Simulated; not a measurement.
# Cr started on an In site in bixbyite In2O3, 80 atoms, charge +3 (first site at 0.534, 0.500, 0.250 in fractions of the cell)

All numbers come from an electronic-structure code (PAW, plane waves, no spin–orbit coupling) at the single k point (¼, ¼, ¼) without its symmetry partners. The atoms were relaxed with PBEsol in a fixed cell; other functionals are single points on those atoms unless said otherwise. The valence top and gap of the host come from its small cell on a dense mesh, with the band extrema sought between the mesh points, lined up by the mean potential, PBEsol gap 1.04 eV, HSE06 gap 2.59 eV. The charge correction uses an assumed dielectric constant of 9.

Cell: a = 10.161 Å, b = 10.161 Å, c = 10.161 Å, α = 90.00°, β = 90.00°, γ = 90.00°.

Nearest atoms after relaxation, from the placed atom (for vacancies from the middle of the vacant sites): O at 1.71 Å, O at 1.71 Å, O at 1.72 Å, O at 1.72 Å, O at 2.32 Å, O at 2.33 Å, In at 3.42 Å, In at 3.42 Å.

Chemical potentials μ are those of reference phases of the elements at zero temperature by the same functional (the usual solids, diamond for C, grey Sn, and the molecules H2, N2, O2, F2, Cl2, Br2 and S8).

| functional | E(defect) − E(host) − Σ nμ + q·E_VBM (eV) | monopole (eV) | alignment (eV) | formation energy at E_F = VBM (eV) | moment (μB) | wall time, shared host |
| --- | --- | --- | --- | --- | --- | --- |
| PBEsol | -3.41 | 2.01 | -0.78 | -2.18 | 0 (no spin) | 13 s on NVIDIA GB300 (relaxation) |
| HSE06 | -4.65 | 2.01 | -0.69 | -3.33 | 0 (no spin) | 46 s on NVIDIA GB300 |

(1) How does the monopole term follow by hand for this cubic cell?

HSE06 one-electron levels near the gap (the ten most localised at most), from the host's valence top, not corrected for the charge's images:

```tsv
level (eV)	spin	filling	atoms sharing it	element of the atom with most weight
0.00	both	2.00	38.0	spread
0.01	both	2.00	38.2	spread
0.04	both	2.00	35.3	spread
0.08	both	2.00	33.0	spread
0.10	both	2.00	35.5	spread
0.14	both	2.00	38.4	spread
0.15	both	2.00	32.6	spread
0.19	both	2.00	18.8	O
2.20	both	0.00	2.4	Cr
2.48	both	0.00	2.6	Cr
```

All elements are taken at their own reference at once; growth conditions shift these energies, within the limits that competing phases set.

The runs had no spin; a d shell or close levels can favour a state with a moment.

One k point and a cell of this size can leave errors of several tenths of an eV in such numbers.

Answers

(1) q²·α·e²/(4πε₀)/(2εL) with the Madelung constant α = 2.837 and e²/4πε₀ = 14.40 eV·Å: 9 × 2.837 × 14.40 / (2 × 9 × 10.161) = 2.01 eV.
